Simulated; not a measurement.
**Is this Mg5ZnO6 stable against decomposition?**

All numbers below come from an electronic-structure code, DFT PBE, scalar-relativistic, plane waves, PAW. All cells share a 420 eV cutoff and Γ-centred k meshes spaced at most about 0.3 Å⁻¹ (2π included). No spin polarisation.

The zero of energy is the elements' standard structures at the same level (O₂ as a molecule); no fitted shifts are applied.

All energies are static (0 K, no zero-point motion).

The competitors are the elements and 18 reference phases of this chemical system (from databases or known types, among them Mg15Zn, Mg2Zn, Mg2Zn11, Mg2ZnO3, Mg3Zn, Mg3ZnO4, Mg5Zn, MgO), relaxed at the same level; some compounds that the Crystallography Open Database lists (Mg21Zn25, Mg4Zn7) aren't among them, so the margin is a lower bound.

The candidate was reached from: Mg and Zn ordered on rock salt sites.

```
Mg Zn O
1.0
     3.01879    0.00000    0.00000
    -1.50940    2.61435    0.00000
     0.00000    0.00000   14.76733
Mg Zn O
5 1 6
Direct
  0.33333 0.66667 0.83230
  0.66667 0.33333 0.16770
  0.33333 0.66667 0.33390
  0.00000 0.00000 0.50000
  0.66667 0.33333 0.66610
  0.00000 0.00000 0.00000
  0.66667 0.33333 0.91339
  0.33333 0.66667 0.08661
  0.00000 0.00000 0.25086
  0.66667 0.33333 0.41695
  0.33333 0.66667 0.58305
  0.00000 0.00000 0.74914
```

**Question.** Into what would it decompose?

**Answer.** Its formation energy is -2.450 eV/atom. The lowest competing mixture at this composition is this:

```json
{"phase": "MgO", "space group": "Fm-3m (No. 225)", "source": "Materials Project", "share of atoms": "0.8333", "ΔE_f (eV/atom)": "-2.685"}
{"phase": "ZnO", "space group": "P6_3mc (No. 186)", "source": "COD", "share of atoms": "0.1667", "ΔE_f (eV/atom)": "-1.424"}
```

The mixture lies at -2.475 eV/atom, and the candidate lies at least 25 meV/atom above it. The candidate matches no cell in the subsets of the Crystallography Open Database and the Materials Project at hand. Checks: no imaginary mode on a 3×3×1 q mesh.
